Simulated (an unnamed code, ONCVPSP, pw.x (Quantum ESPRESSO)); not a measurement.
**Equation-of-state test of one ONCV potential (As)**

ONCVPSP 4.0.1.1 (patched build) input, shortened (lines: element, Z, core and valence counts, functional; n l f; lmax; l rc ep ncon nbas qcut; lloc lpopt rc5 dvloc0; l nproj debl; icmod fcfact rcfact), LDA (Perdew-Wang 92), scalar-relativistic:

```
  As 33.00    6    2  -001012      upf
    1    0    2.00
    2    0    2.00
    2    1    6.00
    3    0    2.00
    3    1    6.00
    3    2   10.00
    4    0    2.00
    4    1    3.00
    2
    0    1.75    0.00    4    7    3.90
    1    1.70    0.00    4    8    5.70
    2    1.75    0.15    4    7    4.30
    4    5    1.40   -1.00
    0    2    0.50
    1    2    3.60
    2    2    2.70
    0    0.00    0.00
```

In the s channel the program set the typed energies aside and used -0.540, 0.250 Ha.

Crystal test: bcc As in pw.x 7.5, no spin, 14³ k-points, Fermi–Dirac smearing 0.01 Ry, cutoffs 85/340 Ry. The reference is all-electron LAPW (unnamed code) with the same functional, mesh and smearing; V0 and B0 come from Birch–Murnaghan fits to the pressures at five volumes. Errors are pseudo minus all-electron; Δ is the rms difference of the E(V) curves that follow from these fits, minima aligned, over ±6 % about the mean V0. Mesh and smearing are coarse, so the numbers serve the comparison and aren't converged zero-temperature values; the lattice is a test structure that the element need not adopt.

```tsv
V (Å³/atom)	P all-electron (GPa)	P pseudo (GPa)
16.961	5.73	-23087.95
17.408	2.75	-22412.96
17.854	0.14	-21906.23
18.300	-2.15	-21444.51
18.747	-4.16	-20958.19
```

All-electron: a0 = 3.295 Å (V0 = 17.88 Å³/atom), B0 = 97.1 GPa.

Pseudopotential: converged, but broken (pressure over 100 GPa off). The pressure does not cross zero within the volumes sampled, so no fit is given. The pseudo pressure rises with volume over the whole range, a mechanical instability. Note: ghosts flagged at negative energy: d at -468.7 eV; GHOST(+) flagged for s at 94.5 eV. A true bound ghost makes a file unfit for plane-wave use. A pressure error of this size marks a broken potential; the numbers have no physical meaning.

At the middle volume, how do free energy and pressure move when the wave cutoff is lowered (ecutrho kept at four times it)?

| cutoff (Ry) | shift of F (meV/atom) | shift of P (GPa) |
| --- | --- | --- |
| 38 | +1302115.0 | +21843.59 |
| 51 | +734347.7 | +8527.72 |
| 68 | +553992.5 | +18070.74 |

The run at the middle volume (104 k-points, 7 iterations) took about 20 s on one core of a shared host (Neoverse-N1, 64 threads, 124 GiB, load 62).
